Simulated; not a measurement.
Computed with an electronic-structure code, DFT PBE, scalar-relativistic, plane waves, PAW. All cells share a 420 eV cutoff and Γ-centred k meshes spaced about 0.3 Å⁻¹ or finer (0.25 for metals, 2π included). No spin polarisation.

All energies are static (0 K, no zero-point motion).

Compare these two cells of Cu₄Sn₃, each relaxed at this level.

A.

```
CELL_PARAMETERS angstrom
7.44282 0.00000 0.00000
-3.72141 6.44567 0.00000
0.00000 0.00000 5.27183
ATOMIC_POSITIONS crystal
Cu 0.00000 0.35317 0.25212
Cu 0.00000 0.35317 0.74788
Cu 0.64683 0.64683 0.74788
Cu 0.64683 0.64683 0.25212
Cu 0.35317 0.00000 0.25212
Cu 0.35317 0.00000 0.74788
Cu 0.66667 0.33333 0.00000
Cu 0.33333 0.66667 0.00000
Sn 0.28707 0.28707 0.00000
Sn 0.00000 0.71293 0.00000
Sn 0.71293 0.00000 0.00000
Sn 0.66667 0.33333 0.50000
Sn 0.33333 0.66667 0.50000
Sn 0.00000 0.00000 0.50000
```

B.

```
CELL_PARAMETERS angstrom
6.43198 -3.70151 0.00000
6.43198 3.70151 0.00000
0.00000 0.00000 5.30644
ATOMIC_POSITIONS crystal
Cu 0.00000 0.00000 0.00000
Cu 0.00000 0.00000 0.50000
Cu 0.34714 0.34714 0.50000
Cu 0.34714 0.34714 0.00000
Cu 0.68455 0.31545 0.75000
Cu 0.31545 0.68455 0.25000
Cu 0.65287 0.65287 0.00000
Cu 0.65287 0.65287 0.50000
Sn 0.03522 0.33282 0.75000
Sn 0.66717 0.96479 0.75000
Sn 0.31075 0.68925 0.75000
Sn 0.96479 0.66717 0.25000
Sn 0.33282 0.03522 0.25000
Sn 0.68925 0.31075 0.25000
```

Question: Which form is favoured at zero pressure, and by what margin per atom?

Answer: They are level within the accuracy (3 meV/atom apart, with B the lower in these runs). A has space group P-62m (No. 189), 18.1 Å³/atom and no gap on its mesh; B has space group Cmcm (No. 63), 18.0 Å³/atom and no gap. Counting all near atoms (those within 1.25 times the shortest distance at each site; a plus sign parts nearer from farther groups; a slash parts the counts of unlike sites), A has Cu 10/11, Sn 8/6+6 and B has Cu 10/11, Sn 7/9. Both come from trial cells of a structure search.

The k mesh leaves some 4 meV/atom of noise in the energy of each metallic cell. With atoms moved at random, A and B came back.

Timing: of two of the runs behind this (PBE cell relaxation; inputs of 14 atoms), the shorter took 6.2 min of wall time and the longer 6.7 min, on one thread of Intel Xeon 6975P-C (Granite Rapids). Launch command: `dft run input.yaml --threads 1 --pin off --max-ram 2560MiB --backend cpu --events-out ev --progress --plain --runs-dir out`. The hosts were shared with other jobs. The program was a development build.
